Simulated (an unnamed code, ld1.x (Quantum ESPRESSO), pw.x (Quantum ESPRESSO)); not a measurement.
# V: does the PAW potential hold in the solid?

```
Element                 : vanadium
Generator               : ld1.x (Quantum ESPRESSO) 7.5
Type                    : PAW
Functional              : PBEsol
Relativity              : scalar-relativistic
Frozen core             : [Ne]
Valence charge          : 13
Reference configuration : 3s2 3p6 3d3 4s2 4p0
Partial waves           : 3s (bound): rcut 1.30, rcutus 1.45 bohr; 4s (bound): rcut 1.30, rcutus 1.45 bohr; 3p (bound): rcut 2.05, rcutus 2.25 bohr; 4p (bound, empty): rcut 2.05, rcutus 2.25 bohr; 3d (bound): rcut 1.05, rcutus 1.45 bohr; 3d channel at 0.4 Ry: rcut 1.05, rcutus 1.45 bohr
Local potential         : all-electron potential smoothed inside 1.20 bohr (lloc = -1)
Core correction         : Bessel-smoothed model core inside 0.70 bohr
Augmentation charge     : BG, radius 1.20 bohr
```

Crystal test: sc V in pw.x 7.5, no spin, 14³ k-points, Fermi–Dirac smearing 0.01 Ry, cutoffs 100/800 Ry. The lattice is a test structure that the element need not adopt, and mesh and smearing are coarse.

pw.x input:

```
&control
  calculation='scf', prefix='x', pseudo_dir='./', outdir='./tmp', tstress=.true., disk_io='none'
/
&system
  ibrav=0, nat=1, ntyp=1, ecutwfc=100, ecutrho=800, nbnd=14,
  occupations='smearing', smearing='fd', degauss=0.01
/
&electrons
  conv_thr=1e-09, mixing_beta=0.4, electron_maxstep=70
/
ATOMIC_SPECIES
V 1.0 V.UPF
CELL_PARAMETERS angstrom
  2.40755720 0.00000000 0.00000000
  0.00000000 2.40755720 0.00000000
  0.00000000 0.00000000 2.40755720
ATOMIC_POSITIONS crystal
V 0.0000 0.0000 0.0000
K_POINTS automatic
14 14 14 0 0 0
```

```bash
pw.x < V.scf.in > V.scf.out
```

How does the run end?

Failed: no self-consistency to 1e-9 Ry within 70 iterations.  The log shows:

```
     scf convergence threshold =      1.0E-09
     Exchange-correlation= SLA  PW   PSX  PSC
     number of k points=   120  Fermi-Dirac smearing, width (Ry)=  0.0100
     iteration #  1     ecut=   100.00 Ry     beta= 0.40
     negative rho (up, down):  9.057E-01 0.000E+00
     total energy              =    -216.85058026 Ry
     estimated scf accuracy    <       3.25568517 Ry
     iteration #  2     ecut=   100.00 Ry     beta= 0.40
     negative rho (up, down):  2.518E+01 0.000E+00
     total energy              =    -220.31348626 Ry
     estimated scf accuracy    <      77.23877948 Ry
     iteration #  3     ecut=   100.00 Ry     beta= 0.40
     negative rho (up, down):  3.597E+01 0.000E+00
     total energy              =    -183.52059208 Ry
     estimated scf accuracy    <      69.32131402 Ry
     iteration #  4     ecut=   100.00 Ry     beta= 0.40
     negative rho (up, down):  3.448E-01 0.000E+00
     total energy              =    -241.10295505 Ry
     estimated scf accuracy    <     109.09635857 Ry
     [... 62 iterations left out ...]
     iteration # 67     ecut=   100.00 Ry     beta= 0.40
     negative rho (up, down):  4.106E+01 0.000E+00
     total energy              =    -147.92666223 Ry
     estimated scf accuracy    <      56.51493949 Ry
     iteration # 68     ecut=   100.00 Ry     beta= 0.40
     negative rho (up, down):  3.079E+01 0.000E+00
     total energy              =     -72.08871921 Ry
     estimated scf accuracy    <     240.82175983 Ry
     iteration # 69     ecut=   100.00 Ry     beta= 0.40
     negative rho (up, down):  3.852E+00 0.000E+00
     total energy              =    -250.61298800 Ry
     estimated scf accuracy    <     141.39978604 Ry
     iteration # 70     ecut=   100.00 Ry     beta= 0.40
     negative rho (up, down):  5.943E+01 0.000E+00
     total energy              =      64.56064726 Ry
     estimated scf accuracy    <     111.44404961 Ry
     convergence NOT achieved after  70 iterations: stopping
     Message from routine punch:
     Nothing written, as per user request (disk_io='none')
```
